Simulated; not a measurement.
A relaxed cell of CaPt2 is given with its symmetry left out. The cell was found from a structure generator's guess, not taken from experiment.

Method: DFT PBE, scalar-relativistic, plane waves, PAW. Cutoff 420 eV, Γ-centred mesh, Gaussian smearing, no spin polarisation.

```xyz
3
Lattice="3.0094 0.0000 0.0000 -1.5047 2.6062 0.0000 0.0000 0.0000 7.0068" Properties=species:S:1:pos:R:3 pbc="T T T"
Ca    0.0000    0.0000    0.0000
Pt    0.0000    1.7375    4.6977
Pt    1.5047    0.8687    2.3092
```

The zero of energy is the elements' standard structures at the same level; no fitted shifts are applied.

Problem. What space group does it have?

Solution. P-3m1 (No. 164). Conventional cell: a = 3.009 Å, c = 7.007 Å. Around Ca lie 6 Pt at 2.89 Å and 6 Ca at 3.01 Å; Pt is surrounded by 3 Ca at 2.89 Å and 9 Pt at 2.95–3.01 Å.

Problem. What is its formation energy per atom?

Solution. −0.16 eV/atom. A negative formation energy is needed for stability but isn't enough: competing phases decide.

Problem. Is it a metal?

Solution. Yes, bands cross the Fermi level on the 18×18×8 mesh.

Problem. From what recipe could a structure generator have reached it?

Solution. One such recipe: ordered superstructure of fcc (P-3m1, No. 164). Other recipes can lead to the same cell.

The last run used an 18×18×8 mesh (in the run's order of axes) for its 3-atom cell and Gaussian smearing of 0.10 eV. These runs have no spin–orbit coupling, which can matter for Pt. Symmetry constrained the relaxation, so the result can be a saddle point.

Wall times with 3 atoms in the input, where recorded: PBE single point, 1.6 s; PBE cell relaxation (3 runs), 7.2 to 84 s each. They ran on one thread of Arm Neoverse V2. Launch command: `dft run input.yaml --threads 1 --pin off --max-ram 2048MiB --backend cpu --events-out ev --progress --plain --runs-dir out`. The times give a sense of scale, and aren't a controlled comparison. The hosts were shared, so the times are rough. The program was a development build.
